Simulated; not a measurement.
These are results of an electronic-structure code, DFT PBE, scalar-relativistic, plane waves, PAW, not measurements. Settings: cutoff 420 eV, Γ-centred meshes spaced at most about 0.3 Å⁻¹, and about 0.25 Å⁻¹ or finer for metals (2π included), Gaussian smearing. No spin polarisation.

All energies are static (0 K, no zero-point motion).

Two forms of Be₂Ir were relaxed alike.

A.

```yaml
crystal:
  lattice:
    - [3.72255, 0.00000, 0.00000]
    - [0.00000, 3.72255, 0.00000]
    - [0.00000, 0.00000, 2.72658]
  atoms:
    - { symbol: Be, position: [0.50000, 0.00000, 0.00000] }
    - { symbol: Be, position: [0.00000, 0.50000, 0.00000] }
    - { symbol: Ir, position: [0.00000, 0.00000, 0.50000] }
```

B.

```yaml
crystal:
  lattice:
    - [2.69400, 0.00000, 0.00000]
    - [-1.34700, 2.33307, 0.00000]
    - [0.00000, 0.00000, 5.45325]
  atoms:
    - { symbol: Be, position: [0.33333, 0.66667, 0.32942] }
    - { symbol: Be, position: [0.66667, 0.33333, 0.67058] }
    - { symbol: Ir, position: [0.00000, 0.00000, 0.00000] }
```

**Question.** Which is lower in energy, and by how much?

**Answer.** A is lower, by 258 meV/atom. A has space group P4/mmm (No. 123), 12.6 Å³/atom and no gap on its mesh; B has the cadmium iodide type, space group P-3m1 (No. 164), 11.4 Å³/atom and no gap. Counting all near atoms (those within 1.25 times the shortest distance at each site; a plus sign parts nearer from farther groups), A has Be 4+6, Ir 8+2 and B has Be 6+6, Ir 6+6. The lower one is the more open, so pressure narrows the difference. Both come from invented guesses. The lowest form computed isn't among them: it has space group P6/mmm (No. 191), 10.1 Å³/atom and lies 223 meV/atom below the best shown.

These runs have no spin–orbit coupling, which can matter for Ir. Cells relaxed within their symmetry can be saddle points. Some structure types and database cells were kept out of the candidates from the start, so a known form may be missing.
